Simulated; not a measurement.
Computed with DFT PBE, scalar-relativistic, plane waves, PAW. Settings: cutoff 420 eV, Γ-centred meshes spaced at most about 0.3 Å⁻¹, and about 0.25 Å⁻¹ or finer for metals (2π included), Gaussian smearing. No spin polarisation.

Temperature and zero-point effects are left out.

Two relaxed structures of ReP₄Au₃:

A.

```
Re P Au
1.0
     5.79593    0.00000    0.00000
     0.00000    5.79593    0.00000
     0.00000    0.00000    5.79593
Re P Au
1 4 3
Direct
  0.00000 0.00000 0.00000
  0.23325 0.23325 0.23325
  0.23325 0.76675 0.76675
  0.76675 0.23325 0.76675
  0.76675 0.76675 0.23325
  0.00000 0.00000 0.50000
  0.00000 0.50000 0.00000
  0.50000 0.00000 0.00000
```

B.

```
Re P Au
1.0
     3.20834    0.00000    0.00000
    -1.60417    2.77850    0.00000
     0.00000    0.00000   15.19425
Re P Au
1 4 3
Cartesian
  0.0000 0.0000 0.0000
  0.0000 1.8523 1.5689
  0.0000 1.8523 9.5027
  0.0000 1.8523 5.6915
  0.0000 1.8523 13.6253
  0.0000 0.0000 7.5971
  1.6042 0.9262 3.9085
  1.6042 0.9262 11.2858
```

Question: Which form is favoured at zero pressure, and by what margin per atom?

Answer: A is lower, by 118 meV/atom. A has space group P-43m (No. 215), 24.3 Å³/atom and no gap on its mesh; B has space group P-6m2 (No. 187), 16.9 Å³/atom and no gap. Counting P atoms around Au and Re (those within 1.25 times the shortest such distance or 1.15 times the sum of covalent radii, 1.27 where that leaves under three; a plus sign parts nearer from farther groups; a slash parts the counts of unlike sites), A has Re 4, Au 4 and B has Re 6, Au 3+3/6. The lower one is the more open, so pressure narrows the difference. Even the lower one lies +0.06 eV/atom against the reference forms of the elements (uncorrected), so neither is stable at this level. Both come from invented guesses.

Spin–orbit coupling, which can matter for Au and Re, is left out. Cells relaxed within their symmetry can be saddle points.
